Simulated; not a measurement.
This trial cell of Nb3WC4 was written down by chemical analogy (R-3m, No. 166). Its size is a guess.

```
Nb W C
1.0
     1.64159    0.94777   10.72085
    -1.64159    0.94777   10.72085
     0.00000   -1.89554   10.72085
Nb W C
3 1 4
Direct
  0.25000 0.25000 0.25000
  0.75000 0.75000 0.75000
  0.50000 0.50000 0.50000
  0.00000 0.00000 0.00000
  0.62500 0.62500 0.62500
  0.87500 0.87500 0.87500
  0.37500 0.37500 0.37500
  0.12500 0.12500 0.12500
```

All numbers below come from DFT PBE, scalar-relativistic, plane waves, PAW. Cutoff 420 eV, Gaussian smearing, Γ-centred meshes. Cell and atoms relax first on a coarse mesh, the cell is then made exact in the group found at 0.06 to 0.08 Å, and last on a converged mesh; the steps can't lower the symmetry of their start. No spin polarisation.

A guess keeps its type if space group and coordination stay and the shape of the cell changes little (axis ratios within about 15 %, angles within 6°); the volume may change.

Problem. Will the relaxed cell still be of the starting type?

Solution. It keeps its type. The symmetry stays R-3m (No. 166). The volume per atom shrinks by 11.6 %, from 12.5 to 11.1 Å³. The shortest distance goes from 2.32 Å (Nb–C and W–C) to 2.19 Å (W–C). The ratio c/a of the conventional cell changes by a factor of 1.00. Counting neighbours within 15 % of an atom's shortest distance, the start has C 6, Nb 6, W 6 and the end C 6, Nb 6, W 6.

Energies over the elements count from the elements' standard structures at the same level, with no fitted energy shifts.

Problem. At what energy does it end?

Solution. −0.35 eV/atom.

The last run used a 12×12×12 mesh for its 8-atom cell and Gaussian smearing of 0.10 eV. Spin–orbit coupling, which can matter for W, is left out. The reference form of C is held partly by dispersion forces, which this level lacks. Symmetry constrained the relaxation, so the result can be a saddle point. Another cell of the same search, in P6_3/mmc, lies 18 meV/atom lower, so this cell isn't the stable form at this level.

Wall-clock times, where recorded: PBE single point (8 atoms), 25 s; PBE cell relaxation (3 runs, 8 to 16 atoms), 37 s to 3.5 min each. They ran on one thread of Arm Neoverse V2. Launch command: `dft run input.yaml --threads 1 --pin off --max-ram 2560MiB --backend cpu --events-out ev --progress --plain --runs-dir out`. Each time covers all that its run computed. The hosts were shared, and the program was a development build.
